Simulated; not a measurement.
The elements of this relaxed trial crystal are hidden behind letters.

```
lattice vectors (Å)
   2.9971    0.0000    0.0000
  -1.4986    2.5956    0.0000
   0.0000    0.0000   14.9318
fractional positions
X 0.3333 0.6667 0.8270
X 0.6667 0.3333 0.6646
X 0.0000 0.0000 0.5000
X 0.3333 0.6667 0.3354
X 0.6667 0.3333 0.1730
Z 0.0000 0.0000 0.0000
Q 0.0000 0.0000 0.7475
Q 0.3333 0.6667 0.5820
Q 0.6667 0.3333 0.4180
Q 0.0000 0.0000 0.2525
Q 0.3333 0.6667 0.0885
Q 0.6667 0.3333 0.9115
```

Method: DFT PBE, scalar-relativistic, plane waves, PAW. The final run on the 12-atom cell used 420 eV, a Γ-centred 12×12×4 mesh, 0.10 eV smearing and no spin polarisation.

* Space group: P-3m1 (No. 164)
* Conventional cell: a = 2.997 Å, c = 14.932 Å
* Volume per atom: 9.68 Å³
* Density: 7.25 g/cm³
* Energy over the elements: −1.41 eV/atom
* Gap on the 12×12×4 mesh of the 12-atom cell: 0 eV (a metal)

Energies are uncorrected and count from the elements' standard states at the same level.

Task: X is a d-block element of period 4, Z is a d-block element of period 6 and Q is a p-block element of period 2. Which elements are they?

Result: X = Ti, Z = W, Q = N, so the formula is Ti5WN6. Density times volume gives a mean mass of 7.25 × 9.68/1.6605 = 42.3 u per atom, and this set has 42.3 u. Ti on a site of symmetry 3m is surrounded by 6 N at 2.10–2.14 Å, 9 Ti at 2.98–3.00 Å and 3 W at 3.11 Å; around W lie 6 N at 2.18 Å, 6 W at 3.00 Å and 6 Ti at 3.11 Å; N on its first site has 6 Ti at 2.10–2.13 Å; 4 more sites not described. Other sets within the hints have nearly the same mass, so mass alone doesn't settle it; this one was computed.

Spin–orbit coupling, which can matter for W, is left out. A structure relaxed within its symmetry needn't be a true minimum.

Wall times with 12 atoms in the input, where recorded: PBE single point, 9.4 s; PBE cell relaxation (2 runs), 39 to 54 s each. They ran on 4 threads of Intel Xeon at 2.7 GHz. Launch command: `dft run input.yaml --threads 4 --pin off --max-ram 8192MiB --backend cpu --events-out ev --progress --plain --runs-dir out`. This isn't a like-for-like benchmark. The hosts were shared with other jobs. The program was a development build.
